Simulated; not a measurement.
# Sr₃Ti₂O₇ at a changed volume — 87Sr NMR of the central transition

Cell: an entry of the Crystallography Open Database (COD), relaxed with PBE at fixed cell and then changed (volume scaled by 1.06, ions relaxed).

Space group I4/mmm (No. 139); a = 3.9755, c = 20.8001 Å.

| site | Wyckoff | site symmetry | x | y | z |
| --- | --- | --- | --- | --- | --- |
| Sr1 | 2b | 4/mmm | 0.0000 | 0.0000 | 0.5000 |
| Sr2 | 4e | 4mm | 0.0000 | 0.0000 | 0.3165 |
| Ti | 4e | 4mm | 0.0000 | 0.0000 | 0.0974 |
| O6 | 2a | 4/mmm | 0.0000 | 0.0000 | 0.0000 |
| O7 | 4e | 4mm | 0.0000 | 0.0000 | 0.1924 |
| O9 | 8g | 2mm. | 0.0000 | 0.5000 | 0.0961 |

One atom of each set is listed; the run and its k-mesh use a cell of 12 atoms with edges of 10.77, 10.77, 10.77 Å.

Computed with an electronic-structure code: DFT, PBE, plane waves and PAW, scalar-relativistic, 420 eV cutoff, Γ-centred 11×11×11 k-points, Fermi–Dirac smearing 0.02 eV.

87Sr has I = 9/2 and Q = 305.0 mb (Pyykkö 2018); at 21.1 T its Larmor frequency is ν₀ = 39.1 MHz. Only the quadrupole interaction is simulated: positions count from each site's isotropic chemical shift, and J coupling is left out, as are shift anisotropy and dipolar coupling, which fast spinning averages.

The Sr sites: Sr1 (1 atom; 12 O at 2.81–2.82 Å); Sr2 (2 atoms; 9 O at 2.58–2.82 Å).

Fitted components of the simulated spectrum:

```tsv
component	|C_Q| (MHz)	η
A	9.73	0.00
B	22.9	0.00
```

Question: Which site most likely gives which component?

Answer: By the calculation, A is Sr1, B is Sr2. An axis of threefold or higher order runs through Sr1 and Sr2, so V_zz lies along it and η is zero. Like point charges on the first shell alone (each adding as 1/d³) would give the same order.

Without spin–orbit coupling (the program notes it for Sr) the gradients can shift by some per cent, and by up to a factor of two, as the program warns.

The run behind this (12 atoms in its input) took 99 s on 4 threads of Arm Neoverse V1, with a peak memory of 1.3 GiB. The command was `dft run input.yaml --threads 4 --pin off --max-ram 8192MiB --backend cpu --events-out ev --progress --plain --runs-dir out`. The host was shared, so the time is rough. The program was a development build.
